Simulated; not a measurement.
# CrF₂: relaxation step by step

The cell of CrF₂ is invented: ordered vacancies on the cation sites of rock salt (P4/mmm, No. 123) (occupants of the shared sites, in ratio, Cr: 1, vacant: 1). The dimensions are guesses.

```
CELL_PARAMETERS angstrom
2.81287 0.00000 0.00000
0.00000 2.81287 0.00000
0.00000 0.00000 3.97800
ATOMIC_POSITIONS crystal
Cr 0.00000 0.00000 0.00000
F 0.00000 0.00000 0.50000
F 0.50000 0.50000 0.00000
```

Computed with DFT PBE, scalar-relativistic, plane waves, PAW. Cutoff 420 eV, Gaussian smearing, Γ-centred meshes. Cell and atoms relax first on a coarse mesh and then on a finer one. In between, the cell is made exact in the group found at 0.06 Å. In metals the finer mesh still leaves noise of several meV/atom or more. The steps can't lower the symmetry of their start. Collinear spin, starting moments Cr 3.0 μB.

Steps on the 6×6×4 mesh (3 atoms, 9 steps). The free energy counts from the last step; the plane-wave basis is renewed at times, which shifts energy and pressure.

| step | ΔF (meV/atom) | V (Å³/atom) | P (GPa) |
| --- | --- | --- | --- |
| 1 | 294.6 | 10.49 | 26.33 |
| 2 | 129.8 | 11.35 | 13.32 |
| 3 | 55.2 | 12.29 | 1.17 |
| 4 | 53.7 | 12.42 | -0.24 |
| 5 | 53.5 | 12.40 | 0.10 |
| 6 | 13.7 | 12.40 | 4.94 |
| 7 | 4.5 | 12.81 | 1.87 |
| 8 | 4.3 | 13.09 | -0.04 |
| 9 | 0.0 | 13.09 | 0.16 |

The relaxed structure, after a last relaxation on the converged mesh:

```cif
data_structure
_symmetry_space_group_name_H-M 'P4/mmm'
_symmetry_Int_Tables_number 123
_cell_length_a 3.1806
_cell_length_b 3.1806
_cell_length_c 3.8945
_cell_angle_alpha 90.000
_cell_angle_beta 90.000
_cell_angle_gamma 90.000
_cell_volume 39.40
loop_
_atom_site_label
_atom_site_type_symbol
_atom_site_symmetry_multiplicity
_atom_site_Wyckoff_symbol
_atom_site_fract_x
_atom_site_fract_y
_atom_site_fract_z
_atom_site_occupancy
Cr1 Cr 1 a 0.00000 0.00000 0.00000 1
F1 F 1 b 0.00000 0.00000 0.50000 1
F2 F 1 c 0.50000 0.50000 0.00000 1
```

The symmetry stays P4/mmm (No. 123). The volume per atom grows by 25.2 %, from 10.5 to 13.1 Å³. The shortest distance goes from 1.99 Å (Cr–F) to 1.95 Å (Cr–F). The ratio c/a of the conventional cell changes by a factor of 0.87. The energy falls by about 0.29 eV/atom (the start's value is from the coarse mesh). Cr has 2 F at 1.95 Å and 4 F at 2.25 Å; F on its first site is surrounded by 2 Cr at 1.95 Å; F on its second site has 4 Cr at 2.25 Å.

```
Volume per atom                             : 13.13 Å³
Density                                     : 3.79 g/cm³
Formation energy                            : −2.06 eV/atom
Gap on the 14×14×12 mesh of the 3-atom cell : 0 eV (a metal)
Net moment per atom                         : 1.33 μB
Moment by site                              : Cr 3.0 μB
```

The zero of energy is the elements' standard structures at the same level (F₂ as a molecule); no fitted shifts are applied.

The last run used collinear spin and Gaussian smearing of 0.10 eV. In such compounds of Cr a zero gap at this level may well be an artefact, since no Hubbard U is applied. The magnetic state reached may not be the lowest. Symmetry constrained the relaxation, so the result can be a saddle point. In all, the 3 runs took 2.4 min on 1 thread of Arm Neoverse V1, on a shared host. Site moments count only spheres around the atoms; the net moment includes the space between them.
